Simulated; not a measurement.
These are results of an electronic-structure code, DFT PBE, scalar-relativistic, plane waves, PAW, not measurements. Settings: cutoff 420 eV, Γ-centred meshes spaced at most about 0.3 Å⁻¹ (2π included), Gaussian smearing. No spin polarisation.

These are static total energies at zero pressure.

Two forms of LuAl₃N₄ were relaxed alike.

A.

```cif
data_structure
_symmetry_space_group_name_H-M 'Pmm2'
_symmetry_Int_Tables_number 25
_cell_length_a 3.2390
_cell_length_b 6.6253
_cell_length_c 4.4908
_cell_angle_alpha 90.000
_cell_angle_beta 90.000
_cell_angle_gamma 90.000
_cell_volume 96.37
loop_
_atom_site_label
_atom_site_type_symbol
_atom_site_symmetry_multiplicity
_atom_site_Wyckoff_symbol
_atom_site_fract_x
_atom_site_fract_y
_atom_site_fract_z
_atom_site_occupancy
Lu1 Lu 1 b 0.00000 0.50000 0.75331 1
Al1 Al 2 h 0.50000 0.23388 0.24950 1
Al2 Al 1 a 0.00000 0.00000 0.75775 1
N1 N 2 g 0.00000 0.22355 0.01899 1
N2 N 1 c 0.50000 0.00000 0.51532 1
N3 N 1 d 0.50000 0.50000 0.43664 1
```

B.

```cif
data_structure
_symmetry_space_group_name_H-M 'Pmn2_1'
_symmetry_Int_Tables_number 31
_cell_length_a 6.5830
_cell_length_b 5.6739
_cell_length_c 5.1436
_cell_angle_alpha 90.000
_cell_angle_beta 90.000
_cell_angle_gamma 90.000
_cell_volume 192.12
loop_
_atom_site_label
_atom_site_type_symbol
_atom_site_symmetry_multiplicity
_atom_site_Wyckoff_symbol
_atom_site_fract_x
_atom_site_fract_y
_atom_site_fract_z
_atom_site_occupancy
Lu1 Lu 2 a 0.00000 0.83765 0.98042 1
Al1 Al 2 a 0.00000 0.18606 0.49593 1
Al2 Al 4 b 0.25015 0.65968 0.49549 1
N1 N 2 a 0.00000 0.20992 0.86593 1
N2 N 4 b 0.27340 0.65063 0.86366 1
N3 N 2 a 0.00000 0.84516 0.42442 1
```

**Question.** Which would you expect to be lower, and how large is the difference?

**Answer.** B is lower, by 75 meV/atom. A has Lu and Al ordered on zinc blende sites, space group Pmm2 (No. 25), 12.0 Å³/atom and a gap of 2.22 eV on its mesh; B has Lu and Al ordered on wurtzite sites, space group Pmn2_1 (No. 31), 12.0 Å³/atom and a gap of 3.21 eV. Counting N atoms around Al and Lu (those within 1.25 times the shortest such distance or 1.15 times the sum of covalent radii; a plus sign parts nearer from farther groups), A has Lu 4, Al 4 and B has Lu 4+1, Al 4. Both come from invented guesses.

Kohn–Sham gaps at this level usually fall short of measured ones. Cells relaxed within their symmetry can be saddle points.
